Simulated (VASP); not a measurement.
# CoSi2 in VASP: relaxation of the atoms with PBE+D3(BJ)

Aim: the relaxation of the atoms of CoSi2 with PBE+D3(BJ).

Everything below comes from runs of VASP 6.6.1. Logs are shortened: lines on timing, memory, paths and dates and some standing lists are left out, and cuts for length are marked.

## (1) The slab as given

The cell holds a slab with vacuum, 6 atoms: a = 3.832 Å, b = 3.832 Å, c = 30.340 Å, α = 90.00°, β = 90.00°, γ = 120.00°.

The cell was built by a generator and needn't be a form met in nature.

## (2) Relaxation of the atoms, PBE+D3(BJ)

The input, INCAR:

```
SYSTEM = CoSi2
PREC = Accurate
ENCUT = 520
EDIFF = 1E-7
ISMEAR = 1
SIGMA = 0.1
LREAL = .FALSE.
LASPH = .TRUE.
NELM = 120
ALGO = Fast
ISIF = 2
LWAVE = .FALSE.
LCHARG = .FALSE.
LDIPOL = .TRUE.
IDIPOL = 3
DIPOL = 0.5 0.5 0.500
GGA = PE
IVDW = 12
IBRION = 2
NSW = 90
EDIFFG = -0.02
```

The input, KPOINTS:

```
regular mesh
0
G
  10 10 1
  0 0 0
```

The input, POSCAR:

```
CoSi2
1.0
    3.8324339100      0.0000000000      0.0000000000
   -1.9162169100      3.3189851700      0.0000000000
    0.0000000000      0.0000000000     30.3404233700
Si Co
4 2
Direct
    0.6666670000      0.3333330000      0.4263247600
    0.0000000000      1.0000000000      0.4754415900
    0.3333340000      0.6666660000      0.5245584100
    0.6666670000      0.3333330000      0.5736752400
    0.3333340000      0.6666660000      0.4508831700
    0.0000000000      1.0000000000      0.5491168300
```

Potentials or basis: VASP PAW PBE potentials, release 64 (Si, Co).

The run is started by

```sh
cat potpaw_PBE.64/Si/POTCAR potpaw_PBE.64/Co/POTCAR > POTCAR
mpirun -np 1 vasp_std > vasp.out
```

OUTCAR:

```text
SYSTEM = CoSi2
   PREC = Accurate
   ENCUT = 520
   EDIFF = 1E-7
   ISMEAR = 1
   LREAL = .FALSE.
   LASPH = .TRUE.
   NELM = 120
   ISIF = 2
   GGA = PE
   IVDW = 12
   IBRION = 2
   NSW = 90
   EDIFFG = -0.02
 IVDW          = 12

 ion  position               nearest neighbor table
   1  0.667  0.333  0.426-   5 2.33   5 2.33   5 2.33   2 2.67   2 2.67   2 2.67
   2  0.000  0.000  0.475-   6 2.24   5 2.33   5 2.33   5 2.33   3 2.67   3 2.67   1 2.67   1 2.67
                             1 2.67   3 2.67
   3  0.333  0.667  0.525-   5 2.24   6 2.33   6 2.33   6 2.33   2 2.67   2 2.67   4 2.67   4 2.67
                             4 2.67   2 2.67
   4  0.667  0.333  0.574-   6 2.33   6 2.33   6 2.33   3 2.67   3 2.67   3 2.67
   5  0.333  0.667  0.451-   3 2.24   1 2.33   2 2.33   2 2.33   1 2.33   1 2.33   2 2.33
   6  0.000  0.000  0.549-   2 2.24   4 2.33   3 2.33   3 2.33   4 2.33   4 2.33   3 2.33

  LATTYP: Found a hexagonal cell.
 ALAT       =     3.8324339100
 C/A-ratio  =     7.9167505774

  Lattice vectors:

 A1 = (   3.8324339100,   0.0000000000,   0.0000000000)
 A2 = (  -1.9162169100,   3.3189851700,   0.0000000000)
 A3 = (   0.0000000000,   0.0000000000,  30.3404233700)

Analysis of symmetry for initial positions (statically):
=====================================================================
 Subroutine PRICEL returns:
 Original cell was already a primitive cell.

 Routine SETGRP: Setting up the symmetry group for a
 hexagonal supercell.

 Subroutine GETGRP returns: Found 12 space group operations
 (whereof  6 operations were pure point group operations)
 out of a pool of 24 trial point group operations.

The static configuration has the point symmetry C_3v.
 The point group associated with its full space group is D_3d.

Analysis of symmetry for dynamics (positions and initial velocities):
=====================================================================
 Subroutine PRICEL returns:
 Original cell was already a primitive cell.

 Routine SETGRP: Setting up the symmetry group for a
 hexagonal supercell.

 Subroutine GETGRP returns: Found 12 space group operations
 (whereof  6 operations were pure point group operations)
 out of a pool of 24 trial point group operations.

The dynamic configuration has the point symmetry C_3v.
 The point group associated with its full space group is D_3d.

 Subroutine INISYM returns: Found 12 space group operations
 (whereof  6 operations are pure point group operations),
 and found     1 'primitive' translations

----------------------------------------------------------------------------------------

                                     Primitive cell

  volume of cell :     385.9239

  direct lattice vectors                    reciprocal lattice vectors
     3.832433910  0.000000000  0.000000000     0.260930788  0.150648455  0.000000000
    -1.916216910  3.318985170  0.000000000     0.000000000  0.301296917  0.000000000
     0.000000000  0.000000000 30.340423370     0.000000000  0.000000000  0.032959329

  length of vectors
     3.832433910  3.832433927 30.340423370     0.301296919  0.301296917  0.032959329

  position of ions in fractional coordinates (direct lattice)
     0.666667000  0.333333000  0.426324760
     0.000000000  0.000000000  0.475441590
     0.333334000  0.666666000  0.524558410
     0.666667000  0.333333000  0.573675240
     0.333334000  0.666666000  0.450883170
     0.000000000  0.000000000  0.549116830

  ion indices of the primitive-cell ions
   primitive index   ion index
                 1           1
                 2           2
                 3           3
                 4           4
                 5           5
                 6           6

----------------------------------------------------------------------------------------

 KPOINTS: regular mesh

Automatic generation of k-mesh.
 Grid dimensions read from file:
 generate k-points for:   10   10    1

 Generating k-lattice:

  Cartesian coordinates                     Fractional coordinates (reciprocal lattice)
     0.026093079  0.015064846  0.000000000     0.100000000  0.000000000  0.000000000
     0.000000000  0.030129692  0.000000000     0.000000000  0.100000000  0.000000000
     0.000000000  0.000000000  0.032959329     0.000000000  0.000000000  1.000000000

  Length of vectors
     0.030129692  0.030129692  0.032959329

  Shift w.r.t. Gamma in fractional coordinates (k-lattice)
     0.000000000  0.000000000  0.000000000

 Subroutine IBZKPT returns following result:
 ===========================================

 Found     14 irreducible k-points:

 Following reciprocal coordinates:
            Coordinates               Weight
  0.000000  0.000000  0.000000      1.000000
  0.100000  0.000000  0.000000      6.000000
  0.200000  0.000000  0.000000      6.000000
  0.300000  0.000000  0.000000      6.000000
  0.400000  0.000000  0.000000      6.000000
  0.500000 -0.000000  0.000000      3.000000
  0.100000  0.100000  0.000000      6.000000
  0.200000  0.100000  0.000000     12.000000
  0.300000  0.100000  0.000000     12.000000
  0.400000  0.100000  0.000000     12.000000
  0.200000  0.200000  0.000000      6.000000
  0.300000  0.200000  0.000000     12.000000
  0.400000  0.200000  0.000000      6.000000
  0.300000  0.300000  0.000000      6.000000
   k-points           NKPTS =     14   k-points in BZ     NKDIM =     14   number of bands    NBANDS=     21
   number of dos      NEDOS =    301   number of ions     NIONS =      6
   total plane-waves  NPLWV = 216000
   dimension x,y,z NGX =    30 NGY =   30 NGZ =  240
   dimension x,y,z NGXF=    60 NGYF=   60 NGZF=  480
   ions per type =               4   2
   NGX,Y,Z   is equivalent  to a cutoff of  13.01, 13.01, 13.15 a.u.
   NGXF,Y,Z  is equivalent  to a cutoff of  26.03, 26.03, 26.30 a.u.
 SYSTEM =  CoSi2
   PREC   = accura    normal or accurate (medium, high low for compatibility)
   ISTART =      0    job   : 0-new  1-cont  2-samecut
   ICHARG =      2    charge: 1-file 2-atom 10-const
   ISPIN  =      1    spin polarized calculation?
   LNONCOLLINEAR =      F non collinear calculations
   LSORBIT =      F    spin-orbit coupling
   LASPH  =      T    aspherical Exc in radial PAW
   ENCUT  =  520.0 eV  38.22 Ry    6.18 a.u.   7.13  7.13 56.41*2*pi/ulx,y,z
   NELM   =    120;   NELMIN=  2; NELMDL= -5     # of ELM steps
   EDIFF  = 0.1E-06   stopping-criterion for ELM
   LREAL  =      F    real-space projection
   EDIFFG = -.2E-01   stopping-criterion for IOM
   NSW    =     90    number of steps for IOM
   IBRION =      2    ionic relax: 0-MD 1-quasi-New 2-CG
   NFREE  =      1    steps in history (QN), initial steepest desc. (CG)
   ISIF   =      2    stress and relaxation
   ISYM   =      2    0-nonsym 1-usesym 2-fastsym
   POTIM  = 0.5000    time-step for ionic-motion
   TEBEG  =    0.0;   TEEND  =   0.0 temperature during run
   PSTRESS=    0.0 pullay stress
   NELECT =      34.0000    total number of electrons
   NUPDOWN=      -1.0000    fix difference up-down
   EMIN   =  10.00;   EMAX   =-10.00  energy-range for DOS
   EFERMI =   0.00;   METHOD = LEGACY
   ISMEAR =     1;   SIGMA  =   0.10  broadening in eV -4-tet -1-fermi 0-gaus
   EFERMI_NEDOS =   21; number of points for ismear=-14 and -15
   IALGO  =     68    algorithm
   IMIX   =      4    mixing-type and parameters
     AMIX     =   0.40;   BMIX     =  1.00
     AMIX_MAG =   1.60;   BMIX_MAG =  1.00
  volume/ion in A,a.u.               =      64.32       434.06
  Fermi-wavevector in a.u.,A,eV,Ry     =   0.728451  1.376574  7.219816  0.530641
  Thomas-Fermi vector in A             =   1.819928
   LORBIT       =      0    0 simple, 1 ext, 2 COOP (PROOUT), +10 PAW based schemes
   GGA     = PE    functional components
   LHFCALC =     F    Hartree Fock is set to
   AEXX    =    0.0000 exact exchange contribution
   IVDW    =    12    specifies the selected vdW correction
   LEPSILON=     F    determine dielectric tensor
   LRPA    =     F    only Hartree local field effects (RPA)
 conjugate gradient relaxation of ions
 non-spin polarized calculation
 RMM-DIIS sequential band-by-band and
 Methfessel and Paxton  Order N= 1 SIGMA  =   0.10
  energy-cutoff  :      520.00
  volume of cell :      385.92
 maximum number of plane-waves:     10461
 NGX is ok and might be reduce to    30
   NGX = 15   NGY = 15   NGZ =113

--------------------------------------- Ionic step        1  -------------------------------------------

 number of electron      33.9999993 magnetization

 Free energy of the ion-electron system (eV)
  ---------------------------------------------------
  ext. energy  EPLUGINS =         0.00000000
  ---------------------------------------------------
  free energy    TOTEN  =       -36.29277889 eV

  energy without entropy =      -36.29474187  energy(sigma->0) =      -36.29343322

------------------------ aborting loop because EDIFF is reached ----------------------------------------

 Edisp (eV)   -1.72605

 E8    (eV) :    -0.7658
[... 167 lines left out ...]
--------------------------------------- Ionic step        5  -------------------------------------------

 number of electron      33.9999993 magnetization

 dipolmoment           0.000000      0.000000      0.000000 electrons x Angstroem

------------------------ aborting loop because EDIFF is reached ----------------------------------------

 Edisp (eV)   -1.73183

 E8    (eV) :    -0.7682
[... 123 lines left out ...]
--------------------------------------- Ionic step        8  -------------------------------------------

 number of electron      33.9999995 magnetization

 dipolmoment           0.000000      0.000000     -0.000000 electrons x Angstroem

 Free energy of the ion-electron system (eV)
  ---------------------------------------------------
  ext. energy  EPLUGINS =         0.00000000
  ---------------------------------------------------
  free energy    TOTEN  =       -36.36593469 eV

  energy without entropy =      -36.36185526  energy(sigma->0) =      -36.36457488

 E-fermi :  -2.1033     XC(G=0):  -2.9567

 val. band max:       -2.1128242991   @ k =   0.1000   0.1000   0.0000
 cond. band min:      -2.0817329883   @ k =   0.3000   0.2000   0.0000
 fundamental gap:      0.0310913109
 Fermi energy:        -2.1033469259

 k-point     1 :       0.0000    0.0000    0.0000
  band No.  band energies     occupation
      1     -14.5334      2.00000
      2     -12.4851      2.00000
      3      -8.9016      2.00000
      4      -5.8991      2.00000
      5      -5.8991      2.00000
      6      -5.6627      2.00000
[... 325 lines left out ...]
     20      -0.8094     -0.00000
     21       1.6665      0.00000

------------------------ aborting loop because EDIFF is reached ----------------------------------------

 vacuum level on the upper side and lower side of the slab       (xc-potential included)        -0.139        -0.139

 Edisp (eV)   -1.73596

 E8    (eV) :    -0.7702

  FORCE on cell =-STRESS in cart. coord.  units (eV):
  Direction    XX          YY          ZZ          XY          YZ          ZX
  --------------------------------------------------------------------------------------
  -------------------------------------------------------------------------------------
  Total      -4.44512    -4.44512     0.01458    -0.00000     0.00000     0.00000
  in kB     -18.45407   -18.45407     0.06054    -0.00000     0.00000     0.00000
  external pressure =      -12.28 kB  Pullay stress =        0.00 kB
[... 21 lines left out ...]
  FREE ENERGIE OF THE ION-ELECTRON SYSTEM (eV)
  ---------------------------------------------------
  free  energy   TOTEN  =       -38.1018990318 eV

  energy  without entropy=      -38.0978196064  energy(sigma->0) =      -38.10053922

 reached required accuracy - stopping structural energy minimisation

 vacuum level on the upper side and lower side of the slab         2.901         2.901
```

Wall time 21 min (1 thread of Intel Xeon Platinum 8259CL at 2.50GHz (Skylake/Cascade Lake), shared host); peak memory 0.6 GiB.

What came out:

| Item | Value |
| --- | --- |
| Free energy | -38.1019 eV |
| Energy gained by relaxing | 13.8 meV/atom |
| Ionic steps | 8 |
| Largest force after relaxing | 0.017 eV/Å |
| Band gap on the k mesh | none (metal or under the smearing width) |
| Dispersion energy per atom | -0.289 eV |

Forces on the atoms (eV/Å):
```
Si   0.000  0.000  0.007
Si   0.000  0.000 -0.017
Si   0.000  0.000  0.017
Si   0.000  0.000 -0.007
Co   0.000  0.000 -0.011
Co   0.000  0.000  0.011
```

Step by step:
```
step  energy change (eV)  largest force (eV/Å)  pressure (GPa)
   1              0.0000                0.9245           -1.42
   2             -0.0735                0.2076           -1.54
   3             -0.0744                0.1577           -1.55
   4             -0.0779                0.1226           -1.48
   5             -0.0816                0.0688           -1.35
   6             -0.0817                0.0724           -1.32
   7             -0.0828                0.0376           -1.27
   8             -0.0831                0.0172           -1.23
```

Final structure:
```cif
data_structure
_symmetry_space_group_name_H-M 'P 1'
_symmetry_Int_Tables_number 1
_cell_length_a 3.8324
_cell_length_b 3.8324
_cell_length_c 30.3404
_cell_angle_alpha 90.000
_cell_angle_beta 90.000
_cell_angle_gamma 120.000
_cell_volume 385.92
loop_
_atom_site_label
_atom_site_type_symbol
_atom_site_fract_x
_atom_site_fract_y
_atom_site_fract_z
_atom_site_occupancy
Si1 Si 0.66667 0.33333 0.42875 1
Si2 Si 0.00000 0.00000 0.47508 1
Si3 Si 0.33333 0.66667 0.52492 1
Si4 Si 0.66667 0.33333 0.57125 1
Co1 Co 0.33333 0.66667 0.44968 1
Co2 Co 0.00000 0.00000 0.55032 1
```

Levels at points of the mesh, in eV from the Fermi level:
```
           k point  band 15  band 16  band 17  band 18  band 19  band 20
(0.00, 0.00, 0.00)     0.81     0.81     2.15     2.44     2.54     2.60
(0.50, 0.00, 0.00)    -1.27    -1.05    -0.82    -0.12     1.21     1.77
```

Spin polarisation is off, so any magnetic state and its effect on volume and gap are missing.
